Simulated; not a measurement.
Two free-standing sheets computed with an electronic-structure code: ZrS2 (1T monolayer, relaxed with r2SCAN, a = 3.693 Å); ZrSe2 (1T monolayer, relaxed with r2SCAN, a = 3.811 Å). These are one-electron levels of isolated sheets against the vacuum level; interface dipoles and quasiparticle corrections are left out. Computed values alone, no measurements; non-magnetic cells, some hypothetical.

| level | ZrS2 valence top (eV) | ZrS2 conduction bottom (eV) | ZrSe2 valence top (eV) | ZrSe2 conduction bottom (eV) |
| --- | --- | --- | --- | --- |
| PBE | -6.49 | -5.23 | -5.67 | -5.08 |
| r2SCAN | -6.82 | -5.23 | -6.02 | -5.11 |
| HSE06 | -7.13 | -5.06 | -6.22 | -4.97 |
| HSE06+SOC | -7.08 | -5.06 | -6.05 | -4.96 |
| PBE0 | -7.48 | -4.72 | -6.54 | -4.64 |

Task: Work out the band offsets of the pair with HSE06+SOC.

Result: Valence offset: -6.05 − (-7.08) = 1.03 eV, with ZrSe2 on top. Conduction offset: |-5.06 − (-4.96)| = 0.10 eV, with ZrS2 lower.

Task: Which type of alignment is that, and where do carriers collect?

Result: Type II: holes collect in ZrSe2 and electrons in ZrS2, across an interlayer gap of -5.06 − (-6.05) = 0.99 eV. One offset is under 0.1 eV, so the type isn't safe. All levels in the table give this type.

Task: What is the lattice mismatch?

Result: (3.811 − 3.693)/3.693 = +3.2 %, so a stack forms a moiré pattern or strains both layers.

Task: Do the edges of ZrS2 straddle the water redox levels at pH 0, −4.44 and −5.67 eV?

Result: The conduction bottom, -5.06 eV, lies 0.62 eV below H⁺/H₂, and the valence top, -7.08 eV, 1.41 eV below O₂/H₂O: no.

Only the levels marked +SOC include spin-orbit coupling.

The meshes of the hybrids are coarse, so their gaps aren't converged to the digits shown.

Time and hardware: 14 timed runs behind this (inputs of 3 atoms) took 4.4 s to 1.7 min of wall time each (median 19 s), on 2 threads of AMD EPYC 7R13 (Zen 3), plus one NVIDIA H100 GPU for 10 of the runs. Among them: PBE band structure (2 runs), 4.4 to 5.9 s each on 2 threads; HSE06 single point (2 runs), 27 to 57 s each on one NVIDIA H100 GPU, with 2 threads. The times give a sense of scale, and aren't a controlled comparison. The hosts were shared with other jobs. The program was a development build.
